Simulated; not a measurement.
Input, command and steps of a relaxation.

```yaml
crystal:
  lattice:
    - [6.64034064, 0.0, 0.0]
    - [0.0, 6.64034064, 0.0]
    - [0.0, 0.0, 6.64034064]
  atoms:
    - { symbol: Sc, position: [0.5037376658, 0.9971714251, 0.9971631025] }
    - { symbol: Sc, position: [0.4984868365, 0.4989367161, 0.9965966598] }
    - { symbol: Sc, position: [0.4973486501, 0.998688583, 0.5037635382] }
    - { symbol: Sc, position: [0.9951862856, 0.4983975848, 0.502564857] }
    - { symbol: Sc, position: [0.2495422086, 0.247690236, 0.7505939644] }
    - { symbol: Sc, position: [0.7494265502, 0.7483582821, 0.2507550722] }
    - { symbol: Sc, position: [0.7522162386, 0.25019526, 0.7514492355] }
    - { symbol: Sc, position: [0.750827485, 0.7535294337, 0.7546040701] }
    - { symbol: Cu, position: [0.0007019305, 0.0035373419, 0.0024111181] }
    - { symbol: Cu, position: [0.9966321952, 0.5012117152, 0.0002515466] }
    - { symbol: Cu, position: [0.997253112, 0.9926832609, 0.503670043] }
    - { symbol: Cu, position: [0.2526503422, 0.2491742182, 0.2511760399] }
    - { symbol: Cu, position: [0.7505852055, 0.2520864466, 0.2526889304] }
    - { symbol: Cu, position: [0.2553611848, 0.7501018831, 0.2485049921] }
    - { symbol: Cu, position: [0.498608072, 0.4949682381, 0.49901858] }
    - { symbol: Cu, position: [0.2529985741, 0.7484691924, 0.7540558503] }
  symmetry: { detect: false }
basis:
  ecutwfc: 420
kpoints:
  mp_grid: { grid: [2, 2, 2], shift: [0.5, 0.5, 0.5] }
hamiltonian:
  xc: pbe
scf:
  occupations: { method: gaussian, width: 0.1 }
  lower_state_search: "off"
output:
  forces: true
  stress: true
  eigenvalues: true
relax:
  adjacent_minimum: "off"
  f_tol: 0.04
  max_steps: 50
  cell: { stress_tol: 0.3 }
```

```bash
dft run input.yaml --threads 4 --pin off --max-ram 9216MiB --backend cpu --events-out ev --progress --plain --runs-dir out
```

Level of theory: DFT PBE, scalar-relativistic, plane waves, PAW.

Of 37 frames 10 are shown, positions in Å and forces in eV/Å; the SCF threshold varies from step to step. Steps run on the plane waves of an earlier cell, with a Pulay correction in the pressure. The basis is chosen afresh for the last frame, the zero of the energies, and at times for earlier ones too; energy and pressure can step there, also at an unchanged geometry. Here that happened at step 22 (-5 meV/atom, 0.7 GPa); frames between the last choice of the basis and such a step carry an error that grows, as the cell changes, to that size.

```xyz
16
Lattice="6.6403 0.0000 0.0000 0.0000 6.6403 0.0000 0.0000 0.0000 6.6403" Properties=species:S:1:pos:R:3:forces:R:3 pbc="T T T" step=1 free_energy_over_end_meV_per_atom=317.67 pressure_GPa=-2.41
Sc    3.3450    6.6216    6.6215   -1.0250    0.0652    1.0325
Sc    3.3101    3.3131    6.6177   -1.2304    0.1640    1.1981
Sc    3.3026    6.6316    3.3452   -1.1536   -0.0984   -1.0737
Sc    6.6084    3.3095    3.3372    1.1549    0.0285   -1.0023
Sc    1.6570    1.6447    4.9842   -0.9648   -0.0037    0.0453
Sc    4.9764    4.9694    1.6651    1.0325    0.1909   -0.1132
Sc    4.9950    1.6614    4.9899    1.0015   -0.2912   -0.0242
Sc    4.9858    5.0037    5.0108    1.1482   -0.0198   -0.1474
Cu    0.0047    0.0235    0.0160    0.1906    0.0034    0.3385
Cu    6.6180    3.3282    0.0017    0.1312   -0.0214    0.0323
Cu    6.6221    6.5918    3.3445    0.1385    0.1070   -0.2281
Cu    1.6777    1.6546    1.6679   -0.2934   -0.0785    0.0489
Cu    4.9841    1.6739    1.6779    0.1603   -0.0753   -0.1151
Cu    1.6957    4.9809    1.6502   -0.1555    0.0124    0.0162
Cu    3.3109    3.2868    3.3137    0.0367   -0.0050   -0.0048
Cu    1.6800    4.9701    5.0072   -0.1716    0.0221   -0.0028
16
Lattice="6.2482 -0.1229 -0.0093 -0.1229 6.6686 0.0063 -0.0093 0.0063 6.8483" Properties=species:S:1:pos:R:3:forces:R:3 pbc="T T T" step=5 free_energy_over_end_meV_per_atom=144.08 pressure_GPa=-0.07
Sc    2.8153    6.5864    6.8093   -0.0517    0.0492   -0.1340
Sc    2.8153    3.2599    7.4964    0.0861   -0.0355   -0.0956
Sc    2.6857    6.4197    3.3991   -0.0820   -0.1340   -0.0269
Sc    6.5301    3.1664    2.9419   -0.0907    0.0976    0.0854
Sc    1.5322    1.9502    5.1235    0.0847    0.0219    0.1023
Sc    4.8455    5.2231    1.6450    0.1151    0.1090    0.0406
Sc    4.7364    1.6325    5.1633   -0.0443    0.0065   -0.0610
Sc    4.8394    4.8198    5.2004   -0.0439   -0.0357    0.0116
Cu    0.0420    0.1778   -0.1505    0.0094   -0.0466   -0.2413
Cu    6.2051    3.1161    0.2338    0.0627    0.0304   -0.0001
Cu    6.1636    6.5873    3.5688    0.0645   -0.0389    0.1074
Cu    1.2946    1.2367    1.6765   -0.1302    0.0102    0.0550
Cu    4.7571    1.3801    1.6453   -0.0521    0.0088    0.0445
Cu    1.2183    5.3019    1.5333    0.0131   -0.1827   -0.1034
Cu    3.2137    3.3011    3.3204    0.1235    0.0919    0.1445
Cu    1.3705    4.7044    5.2850   -0.0642    0.0480    0.0708
16
Lattice="6.0658 -0.2894 0.0084 -0.2894 6.7035 -0.2327 0.0084 -0.2327 6.9960" Properties=species:S:1:pos:R:3:forces:R:3 pbc="T T T" step=9 free_energy_over_end_meV_per_atom=105.54 pressure_GPa=0.25
Sc    2.5679    6.5716    6.6697    0.0076    0.0204    0.0288
Sc    2.7056    2.8611    7.6005   -0.0310    0.0548    0.0839
Sc    2.3740    5.8624    3.2535   -0.0454    0.0149   -0.0367
Sc    6.2489    3.2064    2.9135   -0.0910    0.0331   -0.1193
Sc    1.6209    1.9072    4.9260    0.0387    0.0535   -0.1087
Sc    4.6953    5.3160    1.4020    0.1426    0.0956   -0.0067
Sc    4.6235    1.2561    4.9087    0.1265   -0.0046   -0.0680
Sc    4.4264    4.4371    5.3005   -0.0207   -0.0581    0.0650
Cu    0.0913    0.4318   -0.3333    0.0252    0.1018    0.1204
Cu    5.8473    2.7581    0.1734   -0.1083   -0.0908   -0.0151
Cu    5.8897    6.0271    3.7127   -0.0193   -0.0598    0.0442
Cu    1.0484    1.0224    1.9997    0.0111   -0.0601    0.0431
Cu    4.4468    1.2810    1.9354    0.0338   -0.0831    0.0170
Cu    1.0963    5.1540    0.9489   -0.0607    0.0617    0.1491
Cu    3.3188    3.1129    3.2003   -0.0432    0.0355    0.0354
Cu    1.0672    4.5555    5.4759    0.0341   -0.1149   -0.2325
16
Lattice="5.5865 -0.5044 -0.2078 -0.5044 7.1071 -0.4129 -0.2078 -0.4129 7.1593" Properties=species:S:1:pos:R:3:forces:R:3 pbc="T T T" step=13 free_energy_over_end_meV_per_atom=75.76 pressure_GPa=0.20
Sc    1.8962    6.7511    6.3150    0.0251    0.0142   -0.0247
Sc    1.9532    2.7047    7.6921   -0.0603   -0.0026   -0.0219
Sc    1.8411    5.9432    3.0066    0.0508    0.0579    0.0338
Sc    5.4058    3.2106    2.5194   -0.0443   -0.0498    0.0417
Sc    1.4911    1.8293    4.7494    0.1113   -0.0072    0.0667
Sc    4.1823    5.7291    1.2410   -0.0325   -0.0348   -0.0266
Sc    4.2733    1.0252    4.5530   -0.0163    0.0217    0.0496
Sc    3.8225    4.2639    5.3934    0.0339   -0.0175   -0.0356
Cu    0.0186    0.7750   -0.1702    0.0387   -0.0639   -0.0876
Cu    4.8633    2.6888   -0.1408   -0.0892   -0.1472    0.0185
Cu    5.1447    5.9104    3.8901    0.0122    0.0126   -0.0071
Cu    0.9812    1.0369    2.1695    0.1017    0.1395   -0.0199
Cu    3.7191    1.1637    1.8630   -0.0977    0.0072   -0.0027
Cu    0.7982    5.3319    0.4797   -0.0179   -0.0727   -0.0270
Cu    2.7705    3.2980    3.0969   -0.0467    0.0566    0.0120
Cu    0.9268    4.3448    5.1738    0.0312    0.0862    0.0306
16
Lattice="5.5809 -0.6527 -0.5831 -0.6527 7.1459 -0.2921 -0.5831 -0.2921 7.2195" Properties=species:S:1:pos:R:3:forces:R:3 pbc="T T T" step=17 free_energy_over_end_meV_per_atom=50.52 pressure_GPa=0.10
Sc    1.6073    6.8011    6.1901   -0.2192   -0.1896   -0.0011
Sc    1.1433    2.7646    7.4895   -0.0388    0.0125   -0.0969
Sc    1.4964    6.1556    2.9690    0.0107    0.1312    0.0353
Sc    5.1137    3.1809    2.2238   -0.0516   -0.1168    0.0406
Sc    1.6221    1.8385    4.4592    0.0854    0.1029    0.0608
Sc    3.8772    5.7543    1.1093   -0.0525   -0.2015    0.0159
Sc    4.4071    0.9905    4.3574   -0.0335   -0.0015    0.1518
Sc    3.6153    4.1114    5.3568    0.0656   -0.0472   -0.0335
Cu    0.2357    0.5341   -0.2188   -0.0463   -0.0148    0.1129
Cu    4.3359    2.0976   -0.2333    0.1261    0.0742   -0.0807
Cu    4.8535    5.7342    3.7024   -0.0659   -0.0045   -0.0761
Cu    0.4695    1.3688    2.1522   -0.1081    0.0632   -0.1637
Cu    3.0776    1.2471    1.9228    0.0697   -0.0238   -0.1290
Cu    0.5701    5.4189    0.5109    0.2605    0.0046    0.1220
Cu    2.5072    3.6909    2.8261    0.0933    0.0756    0.0649
Cu    0.7638    4.3004    5.2037   -0.0957    0.1355   -0.0230
16
Lattice="5.4497 -0.5719 -0.6275 -0.5719 7.3723 -0.2755 -0.6275 -0.2755 7.1420" Properties=species:S:1:pos:R:3:forces:R:3 pbc="T T T" step=21 free_energy_over_end_meV_per_atom=38.96 pressure_GPa=0.01
Sc    1.4536    7.1202    6.0483   -0.0028    0.0000    0.0150
Sc    1.0245    2.8511    7.4011    0.0272   -0.0027    0.0005
Sc    1.4729    6.5605    3.0117   -0.0016    0.0053    0.0138
Sc    5.0250    3.3966    2.1735    0.0009    0.0045   -0.0043
Sc    1.7047    2.1027    4.2828   -0.0043    0.0044   -0.0003
Sc    3.7357    5.8669    0.9868   -0.0009   -0.0102   -0.0022
Sc    4.3974    1.0998    4.2820   -0.0160   -0.0021   -0.0110
Sc    3.6943    4.2588    5.3124    0.0071   -0.0022    0.0058
Cu    0.1010    0.4275   -0.1411   -0.0147   -0.0201   -0.0179
Cu    4.2281    2.1892   -0.3151   -0.0006   -0.0064    0.0044
Cu    4.5882    5.9663    3.5660    0.0103    0.0107   -0.0008
Cu    0.2187    1.4046    2.1463   -0.0089    0.0029    0.0028
Cu    3.0360    1.3311    1.8294    0.0068   -0.0115    0.0124
Cu    0.8385    5.5945    0.6279   -0.0097   -0.0115   -0.0028
Cu    2.5112    4.1516    2.7954    0.0106    0.0117   -0.0042
Cu    0.8559    4.5627    5.1426   -0.0032    0.0272   -0.0111
16
Lattice="5.3888 -0.5645 -0.6567 -0.5645 7.5351 -0.2889 -0.6567 -0.2889 7.1404" Properties=species:S:1:pos:R:3:forces:R:3 pbc="T T T" step=25 free_energy_over_end_meV_per_atom=32.11 pressure_GPa=0.09
Sc    1.3291    7.3019    6.0440   -0.0142    0.0059    0.0001
Sc    1.0039    2.9226    7.3787    0.0146    0.0104    0.0150
Sc    1.4130    6.7519    3.0218    0.0040    0.0021    0.0075
Sc    4.9351    3.4965    2.1279   -0.0196   -0.0070   -0.0001
Sc    1.7253    2.1980    4.2089    0.0047   -0.0186    0.0067
Sc    3.6845    6.0357    0.9713    0.0039   -0.0059   -0.0230
Sc    4.3835    1.0974    4.2245   -0.0076    0.0109   -0.0030
Sc    3.6644    4.3218    5.3078    0.0039    0.0073   -0.0023
Cu    0.0048    0.3809   -0.1475   -0.0015   -0.0093   -0.0259
Cu    4.1837    2.2042   -0.3793    0.0028   -0.0049   -0.0045
Cu    4.4688    6.0715    3.5638    0.0043   -0.0122    0.0069
Cu    0.2021    1.4631    2.0972    0.0278    0.0065    0.0096
Cu    3.0070    1.3338    1.7905   -0.0072   -0.0013   -0.0010
Cu    0.8583    5.6910    0.6547   -0.0130    0.0059    0.0058
Cu    2.4417    4.3504    2.7720    0.0088   -0.0042    0.0086
Cu    0.8639    4.6858    5.1180   -0.0118    0.0144   -0.0005
16
Lattice="5.3745 -0.4298 -0.6827 -0.4298 7.6352 -0.3436 -0.6827 -0.3436 7.0941" Properties=species:S:1:pos:R:3:forces:R:3 pbc="T T T" step=29 free_energy_over_end_meV_per_atom=28.10 pressure_GPa=-0.20
Sc    1.1842    7.4996    6.0650   -0.1124   -0.0191    0.0804
Sc    1.0731    3.0214    7.2833    0.0560    0.0955   -0.0177
Sc    1.5158    6.9293    3.0570    0.0696   -0.0380    0.1184
Sc    4.9806    3.6656    1.9990    0.0105   -0.0341   -0.0194
Sc    1.8694    2.3375    4.0949   -0.0508    0.0507   -0.0045
Sc    3.7418    6.3171    0.9349    0.0526   -0.0058    0.0417
Sc    4.5352    1.1632    4.0889    0.1183   -0.1077    0.0875
Sc    3.7782    4.3637    5.2457    0.0295    0.0156    0.0090
Cu   -0.2915    0.2418   -0.2380   -0.1438    0.0286   -0.0913
Cu    4.2218    2.2305   -0.4737   -0.0130   -0.0340   -0.0290
Cu    4.5050    6.1245    3.5088    0.0343    0.1017   -0.0926
Cu    0.4124    1.4698    1.9382   -0.1008   -0.0840   -0.0833
Cu    3.1087    1.3920    1.7421    0.0346    0.0867   -0.0119
Cu    0.9196    5.8442    0.6953   -0.0092    0.0282   -0.0151
Cu    2.5075    4.5505    2.6935   -0.0247   -0.0709   -0.0140
Cu    0.9806    4.8292    5.0225    0.0491   -0.0133    0.0419
16
Lattice="5.3831 -0.4016 -0.7667 -0.4016 7.7070 -0.4223 -0.7667 -0.4223 6.9977" Properties=species:S:1:pos:R:3:forces:R:3 pbc="T T T" step=33 free_energy_over_end_meV_per_atom=4.19 pressure_GPa=-0.01
Sc    0.7558    7.5372    6.0850   -0.0716    0.0271   -0.0317
Sc    1.0910    3.0531    7.0632    0.0326    0.0562    0.0513
Sc    1.6509    6.9401    3.0924    0.0790    0.0009    0.0109
Sc    5.0039    3.6832    1.7731    0.0187   -0.0282    0.0213
Sc    1.8865    2.3380    3.9554   -0.0441   -0.0618   -0.0183
Sc    3.7785    6.4653    0.7599    0.0095    0.0073   -0.0712
Sc    4.6065    1.1641    3.9440    0.0280    0.0452   -0.0276
Sc    3.8717    4.3273    4.9940    0.0123    0.0600    0.0038
Cu   -0.8111    0.1578   -0.4736   -0.2133   -0.0110   -0.0968
Cu    4.2001    2.1818   -0.6329   -0.0028   -0.0430    0.0279
Cu    4.5358    6.1439    3.2527    0.0650   -0.0246    0.0589
Cu    0.4438    1.4188    1.7748   -0.0556    0.0363   -0.0117
Cu    3.1365    1.4709    1.6527    0.0139    0.0090    0.0234
Cu    0.9228    5.8836    0.7406    0.0722   -0.0673    0.0623
Cu    2.5323    4.5556    2.5250    0.0217   -0.0113   -0.0068
Cu    1.0945    4.9269    4.9141    0.0346    0.0053    0.0044
16
Lattice="5.3788 -0.4412 -0.7112 -0.4412 7.7195 -0.3560 -0.7112 -0.3560 6.9821" Properties=species:S:1:pos:R:3:forces:R:3 pbc="T T T" step=37 free_energy_over_end_meV_per_atom=0.00 pressure_GPa=-0.02
Sc    0.6176    7.5991    6.1901    0.0072   -0.0031    0.0048
Sc    1.1831    3.0771    7.1452    0.0030   -0.0163    0.0032
Sc    1.6064    6.9960    3.0781    0.0034    0.0127    0.0024
Sc    5.0309    3.7097    1.9049   -0.0009    0.0033   -0.0028
Sc    1.9287    2.3657    4.0526    0.0100    0.0026    0.0019
Sc    3.7960    6.4728    0.7518    0.0046   -0.0017   -0.0178
Sc    4.6284    1.2066    4.0008   -0.0153   -0.0072    0.0188
Sc    3.9512    4.3496    5.0758   -0.0030   -0.0011    0.0151
Cu   -1.0699    0.1204   -0.6579    0.0069    0.0172    0.0007
Cu    4.2203    2.0726   -0.5317   -0.0014   -0.0136    0.0028
Cu    4.5326    6.1872    3.3181   -0.0079   -0.0072    0.0042
Cu    0.4420    1.5115    1.9129   -0.0094    0.0005   -0.0052
Cu    3.1342    1.4355    1.7192    0.0004    0.0038   -0.0185
Cu    0.9938    5.7951    0.7950   -0.0045    0.0018   -0.0146
Cu    2.5625    4.5936    2.6165    0.0052    0.0040   -0.0006
Cu    1.1920    5.0423    5.0193    0.0016    0.0043    0.0056
```

The run took 2.8 min on 4 threads of Intel(R) Xeon(R) 6975P-C (Granite Rapids), on a shared host, peak memory 1.2 GiB.

The k mesh is coarse.